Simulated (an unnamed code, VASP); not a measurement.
**Ta in VASP and in the unnamed code**

INCAR

```
SYSTEM = Ta
PREC = Accurate
ENCUT = 600
EDIFF = 1E-6
ISMEAR = 0
SIGMA = 0.1
LREAL = .FALSE.
LASPH = .TRUE.
NELM = 60
ALGO = Normal
ISIF = 3
LWAVE = .FALSE.
LCHARG = .FALSE.
GGA = PS
IBRION = 2
NSW = 90
EDIFFG = -0.04
```

File KPOINTS:

```
Automatic mesh
0
G
  6 6 6
  0 0 0
```

The input POSCAR:

```
Ta
1.0
    4.9513374049      0.0000000000      0.0000000000
   -2.4756687025      4.2879839754      0.0000000000
    0.0000000000      0.0000000000      3.0353851048
Ta
3
Direct
    0.0000000000      0.0000000000      0.0000000000
    0.3333333333      0.6666666667      0.5000000000
    0.6666666667      0.3333333333      0.5000000000
```

Input for the unnamed code:

```yaml
crystal:
  lattice:
    - [4.9513374049, 0.0, 0.0]
    - [-2.4756687025, 4.2879839754, 0.0]
    - [0.0, 0.0, 3.0353851048]
  atoms:
    - { symbol: Ta, position: [0.0, 0.0, 0.0] }
    - { symbol: Ta, position: [0.3333333333, 0.6666666667, 0.5] }
    - { symbol: Ta, position: [0.6666666667, 0.3333333333, 0.5] }
basis:
  ecutwfc: 420
kpoints:
  mp_grid: { grid: [6, 6, 6] }
hamiltonian:
  xc: pbesol
scf:
  occupations: { method: gaussian, width: 0.1 }
  lower_state_search: "off"
output:
  forces: true
  stress: true
  eigenvalues: true
relax:
  adjacent_minimum: "off"
  f_tol: 0.04
  max_steps: 70
  cell: { stress_tol: 0.4 }
```

Alike in both runs: task relaxation of cell and atoms; functional PBEsol; k mesh 6 × 6 × 6; occupations gaussian, width 0.1 eV; no spin polarisation.

```csv
,VASP,unnamed code
version,VASP 6.6.1,unnamed code
potentials or method,"VASP PAW PBE potentials, release 64 (Ta_pv)","scalar-relativistic, plane waves, PAW"
plane-wave cutoff (eV),600,420
valence electrons in the cell,33,39
```

The unnamed code gave:

| Quantity | Value |
| --- | --- |
| gap on the k mesh at the Fermi level, each at its own relaxed structure (eV) | none |
| relaxed volume (Å³/atom) | 17.96 |
| relaxed cell length with the largest relative difference (Å) | 2.705 |
| energy change over the relaxation (meV/atom) | -392 |

Which values does VASP return?

gap on the k mesh at the Fermi level, each at its own relaxed structure (eV): none; relaxed volume (Å³/atom): 18.01; relaxed cell length with the largest relative difference (Å): 2.708; energy change over the relaxation (meV/atom): -390.

A gap of «none» marks a metal or a gap that the smearing closes. The two sets of potentials don't hold the same shells in valence.

Caveats: the volume moved by over 15 % (VASP); the PAW data sets were made with another functional, which shifts forces and pressure a little (VASP). Spin-orbit coupling is left out, which matters for the levels of Ta.
